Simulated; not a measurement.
## Sb$_{2}$O$_{5}$: computed properties

Level of theory: DFT PBE, scalar-relativistic, plane waves, PAW.

Cutoff 420 eV; k points 6×6×6 on the computed 7-atom cell (Γ-centred); Gaussian smearing, width 0.02 eV; no spin polarisation.

The structure is relaxed at this level of theory with its symmetry kept, and needn't be the ground state of this composition.

Space group C2 (No. 5), monoclinic, a = 9.530 Å, b = 4.894 Å, c = 4.945 Å, β = 110.3°. Sb is surrounded by 5 O at 1.93–2.01 Å; O on a site of symmetry 1 is surrounded by 2 Sb at 1.93–2.01 Å; O on a second site of symmetry 1 is surrounded by 2 Sb at 1.93–1.99 Å; O on a site of symmetry 2 is surrounded by 2 Sb at 1.94 Å.

| Quantity | Value |
| --- | --- |
| Volume per atom | 104.2 bohr³ |
| Formation energy from the elements' standard states (uncorrected) | -1.088 eV/atom |
| Kohn–Sham band gap | 1.10 eV, indirect from (0.344, 0.344, -0.500) to Γ |
| Orbital (Löwdin) character of the top 1 eV of the valence band | O 2p 97 % |
| Orbital (Löwdin) character of the lowest 1 eV of the conduction band | O 2p 47 %, Sb 5s 38 %, O 2s 9 % |
| Electron masses at the edge by direction of the standard setting (m_e; one valley, along these axes only; no spin-orbit coupling) | x: 0.52; y: 0.45; z: 0.34 |
| Hole masses at the edge by direction of the standard setting (m_e; one valley, along these axes only; no spin-orbit coupling) | x: 14; y: 3.8; z: 3.8 |
| Bader charge by site (e) | Sb (2 in the cell) 2.87, O (2 in the cell) -1.16, O (2 in the cell) -1.15, O (1 in the cell) -1.11 |

Spin-orbit coupling is left out, which matters for the bands of heavy elements.

The cell was found from a structure generator's guess, not taken from experiment. Kohn–Sham gaps at this level usually fall short of measured ones. Löwdin shares on free-atom orbitals overweight diffuse shells in the empty bands.

Wall-clock times with 7 atoms in the input, where recorded: PBE cell relaxation, 2.6 min; PBE single point, 4.3 min. They ran on one thread of Arm Neoverse V1. Launch command: `dft run input.yaml --threads 1 --pin off --max-ram 2560MiB --backend cpu --events-out ev --progress --plain --runs-dir out`. This isn't a like-for-like benchmark. The hosts were shared, and the program was a development build.
